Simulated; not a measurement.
Theory: DFT PBE, scalar-relativistic, plane waves, PAW. All cells share a 420 eV cutoff and Γ-centred k meshes spaced at most about 0.3 Å⁻¹ (about 0.25 or finer for metals, 2π included). No spin polarisation.

Temperature and zero-point effects are left out.

Two relaxed structures of Si3Mo:

A.

```
CELL_PARAMETERS angstrom
3.91036 -2.50515 0.00000
3.91036 2.50515 0.00000
0.00000 0.00000 5.89850
ATOMIC_POSITIONS crystal
Si 0.60093 0.39907 0.12735
Si 0.39907 0.60093 0.62735
Si 0.42647 0.00689 0.31789
Si 0.00689 0.42647 0.81789
Si 0.99311 0.57353 0.31789
Si 0.57353 0.99311 0.81789
Mo 0.88681 0.11319 0.48560
Mo 0.11319 0.88681 0.98560
```

B.

```
CELL_PARAMETERS angstrom
-1.88164 1.88164 3.90137
1.88164 -1.88164 3.90137
1.88164 1.88164 -3.90137
ATOMIC_POSITIONS crystal
Si 0.50000 0.50000 0.00000
Si 0.25000 0.75000 0.50000
Si 0.75000 0.25000 0.50000
Mo 0.00000 0.00000 0.00000
```

Question: Which would you expect to be lower, and how large is the difference?

Answer: A is lower, by 0.32 eV/atom. A has space group Cmc2_1 (No. 36), 14.4 Å³/atom and no gap on its mesh; B has the TiAl3 (D0_22) type, space group I4/mmm (No. 139), 13.8 Å³/atom and no gap. Counting Si atoms around Mo (those within 1.25 times the shortest such distance or 1.15 times the sum of covalent radii), A has Mo 9 and B has Mo 12. A holds Si–Si bonds in all directions (shortest 2.54 Å); in B the shortest Si–Si distance is 2.66 Å, near bonding range too. The lower one is the more open, so pressure narrows the difference. Origin: A, invented, then shaken at random and relaxed again; B, invented.

Cells relaxed within their symmetry can be saddle points.
